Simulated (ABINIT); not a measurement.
# TaP (F-43m) in ABINIT: reference runs

How does TaP come out in PBE? The cell is run as given.

All numbers are computed with ABINIT 10.8.3 (patched build); they aren't measurements. Logs are shortened: lines on timing, memory, paths and dates and some standing lists are left out, and cuts for length are marked. The log counts tension as positive stress, the text compression.

### 1 Starting point

Symmetry: F-43m, No. 216, cubic system. The conventional cell has a = 5.573 Å, b = 5.573 Å, c = 5.573 Å, α = 90.00°, β = 90.00°, γ = 90.00°. Ta (site symmetry -43m) is surrounded by 4 P at 2.41 Å. P (site symmetry -43m) has 4 Ta at 2.41 Å as nearest neighbours.

The cell was built by a generator and needn't be a form met in nature.

### 2 Single point, PBE

File run.abi:

```
# Pseudopotentials
pp_dirpath "./"
pseudos "Ta.GGA_PBE-JTH.xml, P.GGA_PBE-JTH.xml"

# Structure
acell 3*1.0 Angstrom
rprim
     0.0000000000     2.7867300000     2.7867300000
     2.7867300000     0.0000000000     2.7867300000
     2.7867300000     2.7867300000     0.0000000000
ntypat 2
znucl 73 15
natom 2
typat 1 2
xcart
     0.0000000000     0.0000000000     0.0000000000
     4.1800950000     4.1800950000     4.1800950000 Angstrom

# Plane-wave basis
ecut 20.0
pawecutdg 40.0
pawxcdev 0

# k points
kptopt 1
ngkpt 8 8 8
nshiftk 1
shiftk 0.0 0.0 0.0

# Exchange and correlation
ixc 11

# Bands and occupations
nband 13
occopt 3
tsmear 0.05 eV

# SCF cycle
nstep 100
tolvrs 1.0e-9

# Output
iomode 3
prtwf 0
prtden 0
prteig 0
prtebands 0
```

Potentials or basis: JTH PAW PBE v2.0.

Launch:

```bash
> abinit run.abi > log 2>&1
```

run.abo:

```text
.Version 10.8.3 of ABINIT
 Symmetries : space group F-4 3 m (#216); Bravais cF (face-center cubic)
================================================================================
 Values of the parameters that define the memory need of the present run
     intxc =       0    ionmov =       0      iscf =      17    lmnmax =      18
     lnmax =       6     mgfft =      30  mpssoang =       3    mqgrid =    3001
     natom =       2  nloc_mem =       2    nspden =       1   nspinor =       1
    nsppol =       1      nsym =      24    n1xccc =       1    ntypat =       2
    occopt =       3   xclevel =       2
       mpw =        1283          nfft =       27000          nkpt =          29
 PAW method is used; the additional fine FFT grid is defined by:
   mgfftf=        45    nfftf =     91125
================================================================================
================================================================================

--------------------------------------------------------------------------------
------------- Echo of variables that govern the present computation ------------
--------------------------------------------------------------------------------
 -outvars: echo values of preprocessed input variables --------
            acell      1.8897261259E+00  1.8897261259E+00  1.8897261259E+00 Bohr
              amu      1.80947900E+02  3.09737620E+01
             ecut      2.00000000E+01 Hartree
              ixc          11
         kptrlatt        8    0    0      0    8    0      0    0    8
          kptrlen      5.95797594E+01
            natom           2
            nband          13
            ngfft          30      30      30
          ngfftdg          45      45      45
             nkpt          29
            nstep         100
             nsym          24
           ntypat           2
           occopt           3
        pawecutdg      4.00000000E+01 Hartree
         pawxcdev           0
           prtden           0
        prtebands           0
           prteig           0
            prtwf           0
            rprim      0.0000000000E+00  2.7867300000E+00  2.7867300000E+00
                       2.7867300000E+00  0.0000000000E+00  2.7867300000E+00
                       2.7867300000E+00  2.7867300000E+00  0.0000000000E+00
          spgroup         216
           tolvrs      1.00000000E-09
           tsmear      1.83746611E-03 Hartree
            typat      1  2
           useylm           1
           xangst      0.0000000000E+00  0.0000000000E+00  0.0000000000E+00
                       4.1800950000E+00  4.1800950000E+00  4.1800950000E+00
            xcart      0.0000000000E+00  0.0000000000E+00  0.0000000000E+00
                       7.8992347303E+00  7.8992347303E+00  7.8992347303E+00
             xred      0.0000000000E+00  0.0000000000E+00  0.0000000000E+00
                       7.5000000000E-01  7.5000000000E-01  7.5000000000E-01
            znucl       73.00000   15.00000

================================================================================

 chkinp: Checking input parameters for consistency.

================================================================================
== DATASET  1 ==================================================================

--- !DatasetInfo
iteration_state: {dtset: 1, }
dimensions: {natom: 2, nkpt: 29, mband: 13, nsppol: 1, nspinor: 1, nspden: 1, mpw: 1283, }
cutoff_energies: {ecut:  20.0, pawecutdg:  40.0, }
electrons: {nelect:   1.80000000E+01, charge:   0.00000000E+00, occopt:   3.00000000E+00, tsmear:   1.83746611E-03, }
meta: {optdriver: 0, ionmov: 0, optcell: 0, iscf: 17, paral_kgb: 0, }
...

 Exchange-correlation functional for the present dataset will be:
  GGA: Perdew-Burke-Ernzerhof functional - ixc=11
  J.P.Perdew, K.Burke, M.Ernzerhof, PRL 77, 3865 (1996)

 Real(R)+Recip(G) space primitive vectors, cartesian coordinates (Bohr,Bohr^-1):
 R(1)=  0.0000000  5.2661565  5.2661565  G(1)= -0.0949459  0.0949459  0.0949459
 R(2)=  5.2661565  0.0000000  5.2661565  G(2)=  0.0949459 -0.0949459  0.0949459
 R(3)=  5.2661565  5.2661565  0.0000000  G(3)=  0.0949459  0.0949459 -0.0949459
 Unit cell volume ucvol=  2.9208636E+02 bohr^3
 Angles (23,13,12)=  6.00000000E+01  6.00000000E+01  6.00000000E+01 degrees

 Coarse grid specifications (used for wave-functions):

 getcut: wavevector=  0.0000  0.0000  0.0000  ngfft=  30  30  30
         ecut(hartree)=     20.000   => boxcut(ratio)=   2.00315

 Fine grid specifications (used for densities):

 getcut: wavevector=  0.0000  0.0000  0.0000  ngfft=  45  45  45
         ecut(hartree)=     40.000   => boxcut(ratio)=   2.07515

--- Pseudopotential description ------------------------------------------------
- pspini: atom type   1  psp file is ./Ta.GGA_PBE-JTH.xml
 Pseudopotential format is: paw10
 basis_size (lnmax)=  6 (lmn_size= 18), orbitals=   0   0   1   1   2   2
 Spheres core radius: rc_sph= 2.41973345
 Shapefunction is SIN type: shapef(r)=[sin(pi*r/rshp)/(pi*r/rshp)]**2
 Radius for shape functions =  2.11065461
 Compensation charge density is not taken into account in XC energy/potential

- pspini: atom type   2  psp file is ./P.GGA_PBE-JTH.xml
 Pseudopotential format is: paw10
 basis_size (lnmax)=  4 (lmn_size=  8), orbitals=   0   0   1   1
 Spheres core radius: rc_sph= 1.60765221
 Shapefunction is SIN type: shapef(r)=[sin(pi*r/rshp)/(pi*r/rshp)]**2
 Radius for shape functions =  1.60765221
 Compensation charge density is not taken into account in XC energy/potential

   1.39236018E+03                                ecore*ucvol(ha*bohr**3)
--------------------------------------------------------------------------------

================================================================================

--- !BeginCycle
iteration_state: {dtset: 1, }
solver: {iscf: 17, nstep: 100, nline: 4, wfoptalg: 10, }
tolerances: {tolvrs: 1.00E-09, }
...

     iter   Etot(hartree)      deltaE(h)  residm     nres2
 ETOT  1  -64.291284120746    -6.429E+01 1.054E+01 3.834E+00
 ETOT  2  -65.639252902929    -1.348E+00 6.967E-02 2.742E+00
 ETOT  3  -65.631568743639     7.684E-03 4.531E-02 5.236E-01
 ETOT  4  -65.631210292206     3.585E-04 6.313E-03 7.941E-02
 ETOT  5  -65.631040035097     1.703E-04 5.690E-03 1.735E-03
 ETOT  6  -65.631060499962    -2.046E-05 2.002E-03 4.540E-04
 ETOT  7  -65.631060467410     3.255E-08 1.010E-03 6.236E-05
 ETOT  8  -65.631060438805     2.860E-08 5.733E-04 1.884E-06
 ETOT  9  -65.631060468732    -2.993E-08 2.921E-04 5.527E-08
 ETOT 10  -65.631060468986    -2.539E-10 1.456E-04 8.831E-09
 ETOT 11  -65.631060469040    -5.427E-11 1.469E-04 7.793E-10

 At SCF step   11       nres2   =  7.79E-10 < tolvrs=  1.00E-09 =>converged.

 Cartesian components of stress tensor (hartree/bohr^3)
  sigma(1 1)= -1.22115180E-06  sigma(3 2)=  0.00000000E+00
  sigma(2 2)= -1.22115180E-06  sigma(3 1)=  0.00000000E+00
  sigma(3 3)= -1.22115180E-06  sigma(2 1)=  0.00000000E+00

--- !ResultsGS
iteration_state: {dtset: 1, }
comment   : Summary of ground state results
lattice_vectors:
- [  0.0000000,   5.2661565,   5.2661565, ]
- [  5.2661565,   0.0000000,   5.2661565, ]
- [  5.2661565,   5.2661565,   0.0000000, ]
lattice_lengths: [   7.44747,    7.44747,    7.44747, ]
lattice_angles: [ 60.000,  60.000,  60.000, ] # degrees, (23, 13, 12)
lattice_volume:   2.9208636E+02
convergence: {deltae: -5.427E-11, res2:  7.793E-10, residm:  1.469E-04, diffor: null, }
etotal    :  -6.56310605E+01
entropy   :   0.00000000E+00
fermie    :   1.31389544E-01
cartesian_stress_tensor: # hartree/bohr^3
- [ -1.22115180E-06,   0.00000000E+00,   0.00000000E+00, ]
- [  0.00000000E+00,  -1.22115180E-06,   0.00000000E+00, ]
- [  0.00000000E+00,   0.00000000E+00,  -1.22115180E-06, ]
pressure_GPa:   3.5928E-02
xred      :
- [  0.0000E+00,   0.0000E+00,   0.0000E+00, Ta]
- [  7.5000E-01,   7.5000E-01,   7.5000E-01,  P]
cartesian_forces: # hartree/bohr
- [ -2.07720208E-28,  -3.19569551E-30,   2.14111599E-28, ]
- [  2.07720208E-28,   3.19569551E-30,  -2.14111599E-28, ]
force_length_stats: {min:   2.98331484E-28, max:   2.98331484E-28, mean:   2.98331484E-28, }
...

 Integrated electronic density in atomic spheres:
 ------------------------------------------------
 Atom  Sphere_radius  Integrated_density
    1        2.41973         10.56435737
    2        1.60765          1.62655832

================================================================================

 ----iterations are completed or convergence reached----

 Mean square residual over all n,k,spin=   70.747E-08; max=  14.691E-05
 reduced coordinates (array xred) for    2 atoms
       0.000000000000      0.000000000000      0.000000000000
       0.750000000000      0.750000000000      0.750000000000
 rms dE/dt=  1.2446E-27; max dE/dt=  2.1541E-27; dE/dt below (all hartree)
    1      -0.000000000000      0.000000000000      0.000000000000
    2       0.000000000000      0.000000000000     -0.000000000000

 cartesian coordinates (angstrom) at end:
    1      0.00000000000000     0.00000000000000     0.00000000000000
    2      4.18009500000000     4.18009500000000     4.18009500000000

 cartesian forces (hartree/bohr) at end:
    1     -0.00000000000000    -0.00000000000000     0.00000000000000
    2      0.00000000000000     0.00000000000000    -0.00000000000000
 frms,max,avg= 1.7224176E-28 2.1411160E-28   0.000E+00  0.000E+00  0.000E+00 h/b

 cartesian forces (eV/Angstrom) at end:
    1     -0.00000000000000    -0.00000000000000     0.00000000000000
    2      0.00000000000000     0.00000000000000    -0.00000000000000
 frms,max,avg= 8.8570275E-27 1.1010061E-26   0.000E+00  0.000E+00  0.000E+00 e/A
 length scales=  1.889726125908  1.889726125908  1.889726125908 bohr
              =  1.000000000000  1.000000000000  1.000000000000 angstroms
 Fermi (or HOMO) energy (hartree) =   0.13139   Average Vxc (hartree)=  -0.38018
 Eigenvalues (hartree) for nkpt=  29  k points:
 kpt#   1, nband= 13, wtk=  0.00195, kpt=  0.0000  0.0000  0.0000 (reduced coord)
  -2.39013   -1.15819   -1.15819   -1.15819   -0.31777   -0.01782   -0.01782   -0.01782
   0.13310    0.13310    0.21379    0.34359    0.34359
      occupation numbers for kpt#   1
   2.00000    2.00000    2.00000    2.00000    2.00000    2.00000    2.00000    2.00000
   0.56461    0.56461    0.00000    0.00000    0.00000
 prteigrs : prtvol=0 or 1, do not print more k-points.

--- !EnergyTerms
iteration_state     : {dtset: 1, }
comment             : Components of total free energy in Hartree
kinetic             :  8.57131102860961E+00
hartree             :  1.35782708347506E+01
xc                  : -1.03934016611174E+01
Ewald energy        : -4.71745817354135E+01
psp_core            :  4.76694693434878E+00
local_psp           : -2.05827639721557E+01
PAW spherical_terms : -1.43960833811487E+01
internal            : -6.56303019521263E+01
'-kT*entropy'       : -7.62270302908252E-04
total_energy        : -6.56310642224292E+01
total_energy_eV     : -1.78591223829131E+03
...

--- !EnergyTermsDC
iteration_state     : {dtset: 1, }
comment             : '"Double-counting" decomposition of free energy'
band_energy         : -1.21695056248538E+01
Ewald energy        : -4.71745817354135E+01
psp_core            :  4.76694693434878E+00
xc_dc               : -1.75887776366970E+01
PAW spherical_terms :  6.53561986387799E+00
internal            : -6.56302981987375E+01
'-kT*entropy'       : -7.62270302908252E-04
total_energy_dc     : -6.56310604690404E+01
total_energy_dc_eV  : -1.78591213615639E+03
...

--- !EnergyTermsWithPAWCore
iteration_state     : {dtset: 1, }
comment             : 'Components of total free energy, including PAW core contributions'
Total energy        : -1.59470091686902E+04
Total energy DC     : -1.59470091649368E+04
Total energy (eV)   : -4.33940225957430E+05
Total energy DC (eV): -4.33940225855295E+05
...

 Cartesian components of stress tensor (hartree/bohr^3)
  sigma(1 1)= -1.22115180E-06  sigma(3 2)=  0.00000000E+00
  sigma(2 2)= -1.22115180E-06  sigma(3 1)=  0.00000000E+00
  sigma(3 3)= -1.22115180E-06  sigma(2 1)=  0.00000000E+00

-Cartesian components of stress tensor (GPa)         [Pressure=  3.5928E-02 GPa]
- sigma(1 1)= -3.59275264E-02  sigma(3 2)=  0.00000000E+00
- sigma(2 2)= -3.59275264E-02  sigma(3 1)=  0.00000000E+00
- sigma(3 3)= -3.59275264E-02  sigma(2 1)=  0.00000000E+00

== END DATASET(S) ==============================================================
================================================================================

 -outvars: echo values of variables after computation  --------
            acell      1.8897261259E+00  1.8897261259E+00  1.8897261259E+00 Bohr
           etotal     -6.5631060469E+01
            fcart     -2.0772020821E-28 -3.1956955109E-30  2.1411159923E-28
                       2.0772020821E-28  3.1956955109E-30 -2.1411159923E-28
            rprim      0.0000000000E+00  2.7867300000E+00  2.7867300000E+00
                       2.7867300000E+00  0.0000000000E+00  2.7867300000E+00
                       2.7867300000E+00  2.7867300000E+00  0.0000000000E+00
           strten     -1.2211518030E-06 -1.2211518030E-06 -1.2211518030E-06
                       0.0000000000E+00  0.0000000000E+00  0.0000000000E+00
           xangst      0.0000000000E+00  0.0000000000E+00  0.0000000000E+00
                       4.1800950000E+00  4.1800950000E+00  4.1800950000E+00
             xred      0.0000000000E+00  0.0000000000E+00  0.0000000000E+00
                       7.5000000000E-01  7.5000000000E-01  7.5000000000E-01
 Calculation completed.
```

Wall time 15 s (1 thread of Arm Neoverse V2, shared host); peak memory 0.12 GiB.

What came out:

* Free energy: -1785.9121 eV
* Pressure: 0.0 GPa
* Band gap on the k mesh: none (metal or under the smearing width)
* Valence electrons inside the program's atomic spheres: Ta 10.56; P 1.63

Levels at points of the mesh, in eV from the Fermi level:
```tsv
k point	band 7	band 8	band 9	band 10	band 11	band 12
(0.00, 0.00, 0.00)	-4.06	-4.06	0.05	0.05	2.24	5.77
(0.50, 0.00, 0.00)	-3.62	-3.62	0.49	0.61	0.61	3.32
(0.50, 0.50, 0.00)	-2.60	-2.60	-1.50	0.19	1.38	1.69
```

The run has no spin-orbit coupling, so splittings on Ta are missing.

### 3 Equation of state, PBE

File run.abi:

```
ndtset 7
getwfk -1
scalecart1 3*0.9795861087
scalecart2 3*0.9864848297
scalecart3 3*0.9932883884
scalecart4 3*1.0000000000
scalecart5 3*1.0066227096
scalecart6 3*1.0131594038
scalecart7 3*1.0196128224

pp_dirpath "./"
pseudos "Ta.GGA_PBE-JTH.xml, P.GGA_PBE-JTH.xml"

acell 3.9410313607 3.9410313607 3.9410313607 Angstrom
rprim
     0.0000000000     0.7071067812     0.7071067812
     0.7071067812     0.0000000000     0.7071067812
     0.7071067812     0.7071067812     0.0000000000
ntypat 2
znucl 73 15
natom 2
typat 1 2
xred
     0.0000000000     0.0000000000     0.0000000000
     0.7500000000     0.7500000000     0.7500000000

ecut 20.0
pawecutdg 40.0
pawxcdev 0

kptopt 1
ngkpt 8 8 8
nshiftk 1
shiftk 0.0 0.0 0.0

ixc 11

nband 13
occopt 3
tsmear 0.05 eV

nstep 100
tolvrs 1.0e-9

iomode 3
prtwf 1
prtden 0
prteig 0
prtebands 0
```

Potentials or basis: JTH PAW PBE v2.0.

Launch:

```bash
> abinit run.abi > log 2>&1
```

It took 80 s on 1 thread of Arm Neoverse V2, shared host; peak memory 0.16 GiB.

The run converged. Its results:

```
Equilibrium volume                      : 21.68 Å³/atom
Bulk modulus                            : 121 GPa
Pressure derivative of the bulk modulus : 4.1
```

Energy against volume, from the lowest point:
```tsv
volume (Å³/atom)	energy (meV/atom)
20.343	34.54
20.776	15.23
21.209	3.94
21.641	0.00
22.074	2.61
22.507	11.20
22.940	25.14
```

Caveat: pressures at fixed basis lie under the slope of the energies. Spin-orbit coupling is left out, which matters for the levels of Ta.
